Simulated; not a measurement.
The calculation used DFT PBE, scalar-relativistic, plane waves, PAW. Settings: cutoff 420 eV, Γ-centred meshes spaced at most about 0.3 Å⁻¹, and about 0.25 Å⁻¹ or finer for metals (2π included), Gaussian smearing. No spin polarisation.

Each guess is relaxed in cell and atoms at zero pressure, on a coarse mesh first where it starts far from rest and then on a converged one. The steps can't lower the symmetry of the start, but it can rise. Energies are static (0 K, no zero-point motion).

Two unrelaxed guesses for BeRhS3:

A. (collinear spin from parallel moments)

```yaml
crystal:
  lattice:
    - [4.32471, 0.00000, 0.00000]
    - [0.00000, 4.32471, 0.00000]
    - [0.00000, 0.00000, 4.32471]
  atoms:
    - { symbol: Be, position: [0.50000, 0.50000, 0.50000] }
    - { symbol: Rh, position: [0.00000, 0.00000, 0.00000] }
    - { symbol: S, position: [0.50000, 0.00000, 0.00000] }
    - { symbol: S, position: [0.00000, 0.50000, 0.00000] }
    - { symbol: S, position: [0.00000, 0.00000, 0.50000] }
```

B. (collinear spin from parallel moments)

```yaml
crystal:
  lattice:
    - [5.10099, 0.00000, 0.00000]
    - [-2.55049, 4.41759, 0.00000]
    - [0.00000, 0.00000, 4.04155]
  atoms:
    - { symbol: Be, position: [0.00000, 0.00000, 0.50000] }
    - { symbol: Rh, position: [0.00000, 0.00000, 0.00000] }
    - { symbol: S, position: [0.50000, 0.00000, 0.00000] }
    - { symbol: S, position: [0.00000, 0.50000, 0.00000] }
    - { symbol: S, position: [0.50000, 0.50000, 0.00000] }
```

**Question.** Where do they end, and which end is lower?

**Answer.** B ends lower, by 143 meV/atom. A: Pm-3m at 16.2 Å³/atom → Pm-3m (cubic perovskite type) at 19.7 Å³/atom; B: P6/mmm at 18.2 Å³/atom → P6/mmm at 19.5 Å³/atom. Counting S atoms around Be and Rh (those within 1.25 times the shortest such distance or 1.15 times the sum of covalent radii; the shortest distance is added where it is long for a bond), the end of A and the end of B both have Be 12 from 3.3 Å, Rh 6. End of A. Conventional cell: a = 4.619 Å. Be is surrounded by 12 S at 3.27 Å (long contacts); Rh has 6 S at 2.31 Å; S is surrounded by 2 Rh at 2.31 Å, 4 Be at 3.27 Å and 8 S at 3.27 Å. End of B. Conventional cell: a = 5.138 Å, c = 4.262 Å. Around Be lie 2 Rh at 2.13 Å; Rh has 2 Be at 2.13 Å and 6 S at 2.57 Å; S is surrounded by 4 S at 2.57 Å and 2 Rh at 2.57 Å.

Ends held by symmetry can be saddle points. Neither end is the lowest form computed: that has space group P4/mmm (No. 123) and lies 0.31 eV/atom below the better end. Even the lowest of the cells shown lies +0.68 eV/atom against the elements. In P6/mmm, Pm-3m an odd number of electrons in the primitive cell allows no gap without spin; a larger cell or a magnetic state could open one. Some candidate types were left out of the draw beforehand, so a known form may be missing.
